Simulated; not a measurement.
## Computed properties of LiLaO2 (ordering on rocksalt)

All numbers come from a PAW code. All values are calculated for a non-magnetic cell, which may be hypothetical.

An ordered 4-atom cell of LiLaO2 on the rocksalt lattice (P4/mmm), relaxed with r2SCAN. The symmetry is P4/mmm (No. 123, tetragonal); a = 3.557 Å, c = 4.592 Å in the conventional setting, 14.53 Å³ an atom. Li has 6 O at 2.30–2.52 Å; O has 2 Li at 2.30 Å and 4 La at 2.52 Å; La has 6 O at 2.30–2.52 Å; O has 2 La at 2.30 Å and 4 Li at 2.52 Å.

```
Li O La
1.0
     3.55728    0.00000    0.00000
     0.00000    3.55728    0.00000
     0.00000    0.00000    4.59249
Li O La
1 2 1
Cartesian
  0.0000 0.0000 0.0000
  0.0000 0.0000 2.2962
  1.7786 1.7786 0.0000
  1.7786 1.7786 2.2962
```

Relaxed lattice by functional, symmetry kept:
```json
{"functional": "PBE", "k mesh": "8×8×6", "a (Å)": "3.577", "c (Å)": "4.598", "volume (Å³/atom)": "14.70"}
{"functional": "r2SCAN", "k mesh": "6×6×6", "a (Å)": "3.557", "c (Å)": "4.592", "volume (Å³/atom)": "14.53"}
{"functional": "PBEsol", "k mesh": "6×6×6", "a (Å)": "3.529", "c (Å)": "4.566", "volume (Å³/atom)": "14.22"}
{"functional": "LDA", "k mesh": "6×6×6", "a (Å)": "3.494", "c (Å)": "4.536", "volume (Å³/atom)": "13.85"}
{"functional": "HSE06", "k mesh": "4×4×4", "a (Å)": "3.549", "c (Å)": "4.578", "volume (Å³/atom)": "14.41"}
```

On this one geometry the levels give:

| level | k mesh | gap (eV) | kind | edges | least direct gap (eV) | rough cost |
| --- | --- | --- | --- | --- | --- | --- |
| LDA | 8×8×6 | 1.25 | indirect | M → Γ | 1.33 | 4 core-seconds |
| PBE | 8×8×6 | 1.41 | indirect | M → Γ | 1.49 | 6 core-seconds |
| PBE+SOC | 8×8×6 | 1.38 | indirect | M → Γ | 1.47 | 28 core-seconds |
| r2SCAN | 8×8×6 | 1.76 | indirect | M → Γ | 1.84 | 11 core-seconds |
| HSE06 | 6×6×4 | 2.65 | indirect | M → Γ | 2.74 | 2.4 core-minutes |
| HSE06+SOC | 4×4×4 | 2.61 | indirect | M → Γ | 2.72 | 6 core-minutes |
| DDH-PBE0 | 6×6×4 | 3.29 | indirect | M → Γ | 3.38 | 2.8 core-minutes |
| PBE0 | 6×6×4 | 3.39 | indirect | M → Γ | 3.49 | 2.3 core-minutes |
| LC-ωPBE | 6×6×4 alone | 8.03 | indirect | M → Γ | 8.14 | 100 core-seconds |
| Hartree-Fock | 6×6×4 | 10.45 | indirect | M → Γ | 10.56 | 2.9 core-minutes |

PBE: smearing of 0.02 eV; the others have fixed occupations.
Wave cutoffs: 420 eV, 500 eV (r2SCAN).
A mesh marked alone had no extra points solved.
Costs come from shared machines and give only the order; PBE's includes the band path.

The HSE06 gap is indirect, 2.65 eV (M to Γ), below the direct gap of 2.74 eV at Γ. Spin-orbit coupling changes the PBE gap by -0.03 eV, to 1.38 eV.

r2SCAN covers 28 % of the step from PBE to HSE06, while HSE06 needs about 13 times r2SCAN's cost (on a coarser mesh). All these functionals give a gap of the same kind, indirect.

r2SCAN (ground state on 6×6×4): ε∞: 3.75 along x and y, 4.26 along z. Born charges, averaged over directions: Li +1.08, O -2.65 to -2.61, La +4.18 e. PBE (ground state on 6×6×4): ε∞: 4.03 along x and y, 4.59 along z. Born charges, averaged over directions: Li +1.08, O -2.66 to -2.62, La +4.20 e.

On the PBEsol cell (a = 3.529 Å, c = 4.566 Å), with PBEsol: 2 optical levels at Γ are imaginary (230i, 7i cm⁻¹, printed negative): the cell isn't a minimum and would distort. The clamped-ion dielectric constant comes out as 4.10 along x and y, 4.66 along z. Born charges, averaged over directions: Li +1.08, O -2.67 to -2.61, La +4.20 e.

Only the levels marked +SOC include spin-orbit coupling.

The meshes of the hybrids are coarse, so their gaps aren't converged to the digits shown.
